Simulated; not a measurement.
Theory: DFT PBE, scalar-relativistic, plane waves, PAW. All cells share a 420 eV cutoff and Γ-centred k meshes spaced at most about 0.3 Å⁻¹ (about 0.25 or finer for metals, 2π included). No spin polarisation.

All energies are static (0 K, no zero-point motion).

Question: Order these relaxed structures of Ti₃SiPd₂ by energy, lowest first, with the energy over the lowest of them.
A. Space group P4/mmm (No. 123), tetragonal, a = 2.822 Å, c = 11.446 Å. Around Ti on a site of symmetry 4mm lie 4 Si at 2.69 Å, 4 Ti at 2.82 Å and 4 Pd at 2.83 Å; Ti on a site of symmetry 4/mmm is surrounded by 8 Pd at 2.76 Å and 4 Ti at 2.82 Å; Si is surrounded by 8 Ti at 2.69 Å and 4 Si at 2.82 Å; Pd is surrounded by 8 Ti at 2.76–2.83 Å and 4 Pd at 2.82 Å.
B. Space group P4mm (No. 99), tetragonal, a = 2.879 Å, c = 11.167 Å. Around Ti on its first site lie 4 Pd at 2.76 Å and 8 Ti at 2.81–2.88 Å; Ti on its second site has 4 Si at 2.66 Å, 4 Pd at 2.83 Å, 4 Ti at 2.88 Å and 1 Pd at 3.24 Å; around Si lie 4 Pd at 2.54 Å, 4 Ti at 2.66 Å and 4 Si at 2.88 Å; Pd on its first site has 4 Si at 2.54 Å, 4 Pd at 2.88 Å, 4 Ti at 2.96 Å and 1 Ti at 3.24 Å; 2 more sites not described.

Answer: A (0 meV/atom), B (51 meV/atom). Counting Pd or Ti atoms around Si (for each partner element, those within 1.25 times its shortest distance or 1.15 times the sum of covalent radii, where it is the nearest in units of that sum or under 1.3): A has Si 8; B has Si 8. Both come from invented guesses.

Cells relaxed within their symmetry can be saddle points. Some types were kept out of the candidates beforehand, so the set may lack a known form.
